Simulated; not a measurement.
Be3CdO4: from a guess to a relaxed structure

All numbers below come from DFT PBE, scalar-relativistic, plane waves, PAW. Cutoff 420 eV, Gaussian smearing, Γ-centred meshes. Cell and atoms relax first on a coarse mesh, the cell is then made exact in the group found at 0.06 to 0.08 Å, and last on a converged mesh; the steps can't lower the symmetry of their start. No spin polarisation.

Recipe of this trial structure of Be3CdO4: species swapped into a database cell of Fe3Si4Ir (R3, No. 146), with Be on the Fe sites, O on the Si sites and Cd on the Ir sites. Lengths were set from tabulated atomic sizes, so they are only a guess.

```
CELL_PARAMETERS angstrom
2.92079 1.68632 2.39765
-2.92079 1.68632 2.39765
0.00000 -3.37264 2.39765
ATOMIC_POSITIONS crystal
Be 0.36581 0.63422 0.13889
Be 0.13889 0.36581 0.63422
Be 0.63422 0.13889 0.36581
Cd 0.86715 0.86715 0.86715
O 0.17095 0.17095 0.17095
O 0.64482 0.34424 0.83392
O 0.83392 0.64482 0.34424
O 0.34424 0.83392 0.64482
```

Formation energies are uncorrected and refer to the elements' standard structures at the same level (O₂ as a molecule).

Problem. Which structure results?

Solution. The symmetry stays R3 (No. 146). The volume per atom grows by 32.9 %, from 8.9 to 11.8 Å³. The shortest distance goes from 2.09 Å (Be–O) to 1.55 Å (Be–O). The end is written in a standard setting, so origin, axes and order of atoms can differ from the start's. Conventional cell: a = 6.645 Å, c = 7.388 Å. Be has 3 O at 1.55–1.56 Å, 2 Be at 2.60 Å and 1 Cd at 2.68 Å; around Cd lie 3 O at 2.30 Å, 3 O at 2.49 Å and 3 Be at 2.68 Å; around O on a site of symmetry 3 lie 3 Be at 1.56 Å; O on a site of symmetry 1 is surrounded by 2 Be at 1.55 Å, 1 Cd at 2.30 Å and 1 Cd at 2.49 Å.

```
Be Cd O
1.0
     3.32269    1.91835    2.46261
    -3.32269    1.91835    2.46261
     0.00000   -3.83671    2.46261
Be Cd O
3 1 4
Cartesian
  -0.7037 1.3250 2.8064
  -0.7957 -1.2719 2.8064
  1.4993 -0.0531 2.8064
  0.0000 0.0000 5.8954
  0.0000 0.0000 2.3743
  1.8660 -0.3509 4.2875
  -0.6291 1.7914 4.2875
  -1.2368 -1.4405 4.2875
```

Problem. Give its energy and gap.

Solution. The energy over the elements is −2.076 eV/atom and the gap on the 6×6×6 mesh of the 8-atom cell is 2.27 eV.

The last run used Gaussian smearing of 0.02 eV. Kohn–Sham gaps at this level usually fall short of measured ones. A structure relaxed within its symmetry needn't be a true minimum. Another cell of the same search, in Ama2, lies 122 meV/atom lower, so this cell isn't the stable form at this level.

Cost: 3 of the runs behind this (PBE cell relaxation; inputs of 8 to 16 atoms) took 17 to 95 s of wall time each, on one thread of Intel Xeon 6975P-C (Granite Rapids). Launch command: `dft run input.yaml --threads 1 --pin off --max-ram 2560MiB --backend cpu --events-out ev --progress --plain --runs-dir out`. The hosts were shared, so the times are rough. The program was a development build.
